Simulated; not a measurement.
Settings compared: TlS

input.yaml:

```yaml
crystal:
  lattice:
    - [4.312521, 0.0, 0.0]
    - [-2.156261, 3.734757, 0.0]
    - [0.0, 0.0, 9.889772]
  atoms:
    - { symbol: Tl, position: [0.3333, 0.0, 0.3333] }
    - { symbol: Tl, position: [0.0, 0.3333, 0.66663] }
    - { symbol: Tl, position: [0.6667, 0.6667, 0.99997] }
    - { symbol: S, position: [0.21, 0.0, 0.8333] }
    - { symbol: S, position: [0.0, 0.21, 0.16663] }
    - { symbol: S, position: [0.79, 0.79, 0.49997] }
  symmetry: { tolerance: 0.0003 }
kpoints:
  mp_grid: { grid: [5, 5, 2], shift: [0, 0, 0] }
magnetization:
  spin_polarized: false
scf:
  occupations: { method: cold, width: 0.0315 }
hamiltonian:
  pseudopotentials: { kind: paw }
  xc: pbe
total_charge: -1
basis:
  ecutwfc: 420
output:
  forces: true
  stress: true
  eigenvalues: true
```

The command:

```bash
dft run input.yaml --threads 1 --pin off --max-ram 2560MiB --backend cpu --events-out ev --progress --plain --runs-dir out
```

Origin of the cell: a known structure type with other elements, at an estimated volume, so it need not be a known compound.

Output of this run (shortened):

```
Warning: the atoms were moved onto the symmetric positions of the space group found under crystal.symmetry.tolerance 3.0e-4 (fractional; no operation is sought that the atoms, as they stand i […]
Pseudopotentials: kind: paw
Pseudopotential: Tl, paw, valence charge 13, recommended cutoff 420 eV (normal), Tl.paw
Pseudopotential: S, paw, valence charge 6, recommended cutoff 420 eV (normal), S.paw
Functional definition: PBE
  exchange = pbe_x(kappa = kappa, mu = beta*pi^2/3)
  correlation = pbe_c(beta = beta)
Crystal: 6 atoms, lattice volume = 159.287 Å³
Basis set: ecut = 420 eV, 3063 PW (Γ), exchange–correlation on 60×60×144 points (8 copies of the dense FFT grid, shifted against one another)
Bands: 35, of which v1, the nominal top of the filled ones, is band 29 counted from 1 (28 counted from 0)
Symmetry: 6 space group operations
Space group: P3121 (ITA 152), of the structure as read, at distance tolerance 1.6e-3 Å
[… 5 lines left out …]
Initial density: superposition of atomic densities (neutral atoms scaled as one to the charged cell's electrons: chi_scale 0, normalization atom), corrected by the library's trained network
Functional: x = pbe(κ = 0.804, μ = 0.219515), c = pbe(β = 0.066725)
SCF iter   1: F=—  HF=-37032.062500 eV  Δρ=2.80e-2  dr2=1.57e0
SCF iter   2: F=—  HF=-37031.551647 eV  S|Δr|=    0.00e0  Δρ=1.17e-2  dr2=3.51e-1  defer=14
SCF iter   3: F=—  HF=-37031.402488 eV  S|Δr|=    0.00e0  Δρ=2.57e-3  dr2=1.47e-2  defer=14
SCF iter   4: F=—  HF=-37031.400915 eV  S|Δr|=    0.00e0  Δρ=5.59e-4  dr2=5.55e-4  defer=4
SCF iter   5: F=—  HF=-37031.401226 eV  S|Δr|=    0.00e0  Δρ=1.24e-4  dr2=3.28e-5  defer=4
SCF iter   6: F=—  HF=-37031.401370 eV  S|Δr|=    0.00e0  Δρ=2.43e-5  dr2=1.24e-6  defer=4
SCF iter   7: F=-37031.401372 eV  HF=-37031.401372 eV  S|Δr|=    0.00e0  Δρ=6.77e-6  dr2=7.76e-8
SCF 1 converged in 7 iterations: F = -37031.401372 eV  dr2 = 7.76e-8
SCF converged after 7 iterations
Stability not checked: this state was not tested for a lower state beside it, because cold or Methfessel-Paxton smearing, or corrected tetrahedra, fill the levels in a way that the test cannot read (fill_not_monotonic; […]
Free energy (F): -37031.401372 eV
Harris-Foulkes:  -37031.401372 eV  (|F-HF|=1.02e-7)
Internal energy: -37031.400907 eV  (E = F + TS)
E sigma→0 (E₀):  -37031.401217 eV
Entropy (-TS):   -0.000465 eV (-0.078 meV/atom)
Fermi energy:    7.480650 eV
--- Per-component energies (eV) ---
  E_band       = -53.323533
  E_kinetic    = 1335.611593
  E_local      = -3395.515078  (includes V_loc(G=0)·N_el)
  E_nonlocal   = 1042.549490
  E_hartree    = 1250.497921
  E_xc         = -991.645508
  E_vxc        = -699.059776  (∫ρ·V_xc dr)
  E_paw        = -32296.974780  (= ΣΔE_a)
  E_vpaw       = -837.898029  (= ΣTr[D̂ρ^β])
  E_aug_tail   = 0.000106  (compensation charges beyond the density's cutoff)
  E_ewald      = -3975.924651
  E_smearing   = -0.000465  (= −TS)
  E_deformation_potential = -12.878180  (in the stress; not in F)
  Σ components = -37031.401372   (vs F -37031.401372, Δ=0.00e0)
--- Forces (eV/Å), atoms counted from 1 ---
  atom   1  Tl     0.966278     0.000000    -0.000000
  atom   2  Tl    -0.483139     0.836821     0.000000
  atom   3  Tl    -0.483139    -0.836821    -0.000000
  atom   4  S      1.445418     0.000000     0.000000
  atom   5  S     -0.722709     1.251769     0.000000
  atom   6  S     -0.722709    -1.251769     0.000000
  max |Σ_I F_I| component: 2.22e-16 eV/Å
--- Stress (GPa, compression-positive) ---
        2.285574       0.000000       0.000000
        0.000000       2.285574      -0.000000
        0.000000      -0.000000       6.977443
  P = ⅓ Tr σ = 3.8495 GPa (38.495 kbar)
```

The same input was run again with these changes:

1. `scf.n_extra_bands` default → 2
2. `hamiltonian.dispersion` default → d3bjatm; `kpoints.mp_grid.grid` [5, 5, 2] → [3, 3, 1]
3. `scf.n_extra_bands` default → 8
4. `scf.initial_density.chi_scale` default → 0.0; `scf.occupations.width` 0.0315 → default; `scf.occupations.method` cold → tetrahedron; `basis.ecutwfc` 420 → "36.7 Ry"

```
 run        end  SCF iterations  P (GPa)  max force component (eV/Å)  moment (μB)  ΔE(σ→0) (meV/atom)
base  converged               7        –                       1.445            –                   0
   1  converged               8        –                       1.445            –                0.00
   2  converged               7        –                       1.600            –                   –
   3  converged               7        –                       1.445            –                0.00
   4  converged               9        –                       1.431            –               -0.71
```

Energies are compared only where functional, datasets, charge and starting cell are the same.

Not properties of the system: run 2 (too coarse or loose: `kpoints.mp_grid.grid` = [3, 3, 1]).

Caveats of the base run: charged cell with a uniform background, whose pressure depends on convention; no spin-orbit coupling, though heavy elements are present; the k mesh is coarse if the cell is a metal.

Run 4: forces and stress under tetrahedra may miss the slope of the energy.

The base run ran for 4.9 s of wall time on 1 CPU thread(s) of a shared host, from the program's own first density.
